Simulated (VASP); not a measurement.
# A VASP 6.6.1 single-point calculation on InP

INCAR

```
LREAL = .FALSE.
ISIF = 2
LCHARG = .FALSE.
ISMEAR = -1
ENCUT = 520
NSW = 0
PREC = Accurate
NBANDS = 16
LWAVE = .FALSE.
LASPH = .TRUE.
EDIFF = 1E-7
SIGMA = 0.02
GGA = PS
NELM = 120
IBRION = -1
```

KPOINTS

```
KPOINTS created by Atomic Simulation Environment
0
Gamma
8 8 8
0 0 0
```

POSCAR

```
In P
 1.0000000000000000
     0.0056121965250001    2.9537876370250000    2.9537876370250475
     2.9537876370250000    0.0056121965250001    2.9537876370250475
     2.9593998336000000    2.9593998336000000    0.0000000000500952
 In  P
   1   1
Cartesian
 -0.0000000000000171 -0.0000000000000171  0.0020149493385045
  1.4796999167875169  1.4796999167875169  1.4748788691865429
```

The recommended PBE PAW datasets give the neutral cell 18 valence electrons.

Command

```
mpirun -np 1 vasp_std
```

OSZICAR

```
N       E                     dE             d eps       ncg     rms          rms(c)
DAV:   1     0.111578261990E+03    0.11158E+03   -0.84131E+03  3056   0.124E+03
DAV:   2    -0.196395705481E+01   -0.11354E+03   -0.10869E+03  3360   0.301E+02
DAV:   3    -0.934279231507E+01   -0.73788E+01   -0.73414E+01  4048   0.749E+01
DAV:   4    -0.953847521453E+01   -0.19568E+00   -0.19563E+00  3864   0.131E+01
DAV:   5    -0.954791548010E+01   -0.94403E-02   -0.94401E-02  4648   0.245E+00    0.527E+00
DAV:   6    -0.918725115954E+01    0.36066E+00   -0.56896E-01  4904   0.131E+01    0.308E+00
DAV:   7    -0.915484020765E+01    0.32411E-01   -0.13041E-01  4424   0.317E+00    0.109E+00
DAV:   8    -0.915220557719E+01    0.26346E-02   -0.13498E-02  3776   0.133E+00    0.291E-01
DAV:   9    -0.915242484337E+01   -0.21927E-03   -0.11045E-03  4032   0.367E-01    0.139E-01
DAV:  10    -0.915248729204E+01   -0.62449E-04   -0.15559E-04  4584   0.141E-01    0.905E-02
DAV:  11    -0.915251630718E+01   -0.29015E-04   -0.41429E-05  3784   0.685E-02    0.302E-02
DAV:  12    -0.915251553612E+01    0.77106E-06   -0.46615E-06  3624   0.242E-02    0.920E-03
DAV:  13    -0.915251562295E+01   -0.86823E-07   -0.66274E-07  3976   0.415E-03
   1 F= -.91525156E+01 E0= -.91525156E+01  d E =-.194631E-07
```

From OUTCAR

```
k-points           NKPTS =     95   k-points in BZ     NKDIM =     95   number of bands    NBANDS=     16

   NELECT =      18.0000    total number of electrons

   dimension x,y,z NGX =    32 NGY =   32 NGZ =   32
   dimension x,y,z NGXF=    64 NGYF=   64 NGZF=   64

  energy-cutoff  :      520.00
  volume of cell :       51.54
      direct lattice vectors                 reciprocal lattice vectors
     0.005612197  2.953787637  2.953787637    -0.169596420  0.169596420  0.169274187
     2.953787637  0.005612197  2.953787637     0.169596420 -0.169596420  0.169274187
     2.959399834  2.959399834  0.000000000     0.168953176  0.168953176 -0.169274187

 k-points in reciprocal lattice and weights: KPOINTS created by Atomic Simulation Env
   0.00000000  0.00000000  0.00000000       0.002
   0.12500000  0.00000000 -0.00000000       0.008
   0.25000000  0.00000000 -0.00000000       0.008
   0.37500000  0.00000000 -0.00000000       0.008
   0.50000000  0.00000000 -0.00000000       0.004
   0.12500000  0.12500000 -0.00000000       0.004
   0.25000000  0.12500000 -0.00000000       0.008
   0.37500000  0.12500000  0.00000000       0.008
   ...

 E-fermi :   5.0913

 k-point     1 :       0.0000    0.0000    0.0000
  band No.  band energies     occupation
      1      -9.2673      2.00000
      2      -9.2673      2.00000
      3      -9.2672      2.00000
      4      -9.1243      2.00000
      5      -9.1243      2.00000
      6      -6.5512      2.00000
      7       4.8231      2.00000
      8       4.8355      1.99999
      9       4.8483      1.99999
     10       5.3225      0.00002
     11       8.8319      0.00000
     12       8.8519      0.00000
     13       8.8715      0.00000
     14      13.0810      0.00000
     15      14.2260      0.00000
     16      14.2262      0.00000

 k-point     2 :       0.1250    0.0000   -0.0000
  band No.  band energies     occupation
      1      -9.2849      2.00000
      2      -9.2602      2.00000
      3      -9.2602      2.00000
      4      -9.1242      2.00000
      5      -9.1242      2.00000
      6      -6.3772      2.00000
      7       3.2652      2.00000
      8       4.6402      2.00000
      9       4.6564      2.00000
     10       6.3181      0.00000
     11       8.9837      0.00000
     12       9.1069      0.00000
     13       9.1307      0.00000
     14      13.5561      0.00000
     15      13.5667      0.00000
     16      13.8784      0.00000

 k-point     3 :       0.2500    0.0000   -0.0000
  band No.  band energies     occupation
      1      -9.3255      2.00000
      2      -9.2452      2.00000
      3      -9.2452      2.00000
      4      -9.1219      2.00000
      5      -9.1217      2.00000
      6      -5.8910      2.00000
      7       1.4027      2.00000
      8       4.2761      2.00000
      9       4.2911      2.00000
     10       6.4605      0.00000
     11       9.5301      0.00000
     12       9.5440      0.00000
     13      10.0037      0.00000
     14      13.3172      0.00000
     15      13.3443      0.00000
     16      13.7170      0.00000

 ...

  Total       -0.3164099     -0.3164099     -0.3165056     -0.0499353     -0.0000000     -0.0000000
  in kB       -9.8354525     -9.8354525     -9.8384275     -1.5522139     -0.0000000     -0.0000000
  external PRESSURE =      -9.8364442 kB  Pullay stress =       0.0000000 kB

 POSITION                                       TOTAL-FORCE (eV/Angst)
 -----------------------------------------------------------------------------------
      2.95940      2.95940      0.00201         0.000000      0.000000     -0.002827
      1.47970      1.47970      1.47488        -0.000000     -0.000000      0.002827
 -----------------------------------------------------------------------------------
    total drift:                               -0.000000     -0.000000     -0.000076

  FREE ENERGIE OF THE ION-ELECTRON SYSTEM (eV)
  ---------------------------------------------------
  free  energy   TOTEN  =        -9.1525156229 eV

  energy  without entropy=       -9.1525156035  energy(sigma->0) =       -9.15251561
```

It converged. Results: gap between bands v and c on the k mesh 0.47 eV; least direct gap on the k mesh 0.47 eV; pressure -1.0 GPa. Band v is the last that the valence electrons fill when counted band by band, and c is the next.

On sound settings PBE gives a gap of 0.57 eV on its mesh and a pressure of 1.6 GPa for the intended cell.

The run took about 23 s on one core of a shared host (Intel Xeon 6975P-C) and held 0.22 GiB at most.
